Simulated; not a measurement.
The calculation used DFT PBE, scalar-relativistic, plane waves, PAW. Settings: cutoff 420 eV, Γ-centred meshes spaced at most about 0.3 Å⁻¹, and about 0.25 Å⁻¹ or finer for metals (2π included), Gaussian smearing. No spin polarisation in the final relaxations.

All energies are static (0 K, no zero-point motion). All come from trial cells, and lower structures may exist.

Problem. These unrelaxed guesses for SnW2 are each relaxed within their symmetry. Order them by the energy at which they end, lowest first.
A.

```
Sn W
1.0
     3.94920    0.00000    0.00000
     0.00000    3.94920    0.00000
     0.00000    0.00000    6.97395
Sn W
2 4
Cartesian
  1.9746 0.0000 1.9178
  0.0000 1.9746 5.0561
  0.0000 0.0000 0.0000
  1.9746 1.9746 0.0000
  1.9746 0.0000 4.7074
  0.0000 1.9746 2.2665
```

B.

```
Sn W
1.0
     4.48060    0.00000    0.00000
    -2.24030    3.88031    0.00000
     0.00000    0.00000    3.84171
Sn W
1 2
Direct
  0.00000 0.00000 0.00000
  0.33333 0.66667 0.50000
  0.66667 0.33333 0.50000
```

C.

```
Sn W
1.0
     0.00000    3.93632    3.93632
     3.93632    0.00000    3.93632
     3.93632    3.93632    0.00000
Sn W
2 4
Direct
  0.25000 0.25000 0.25000
  0.00000 0.00000 0.00000
  0.62500 0.12500 0.62500
  0.62500 0.62500 0.12500
  0.12500 0.62500 0.62500
  0.62500 0.62500 0.62500
```

D.

```
Sn W
1.0
     3.07478    0.00000    0.00000
     0.00000    3.07478    0.00000
     0.00000    0.00000    5.87462
Sn W
1 2
Direct
  0.00000 0.00000 0.00000
  0.50000 0.50000 0.27000
  0.50000 0.50000 0.73000
```

Solution. A (ends in P4/nmm, Cu2Sb type, 0 meV/atom), C (ends in Fd-3m, cubic Laves (C15) type, 181 meV/atom), B (ends in P6/mmm, 0.46 eV/atom), D (ends in P4/mmm, 0.68 eV/atom). Even the lowest end lies +0.46 eV/atom against the elements.

These runs have no spin–orbit coupling, which can matter for W. Cells relaxed within their symmetry can be saddle points. Some structure types and database cells were kept out of the candidates from the start, so a known form may be missing.

Timing: 4 of the runs behind this (PBE cell relaxation; inputs of 3 to 6 atoms) needed 42 s to 3.6 min of wall time each, on one thread of Arm Neoverse V1. Launch command: `dft run input.yaml --threads 1 --pin off --max-ram 2560MiB --backend cpu --events-out ev --progress --plain --runs-dir out`. The hosts were shared with other jobs. The program was a development build.
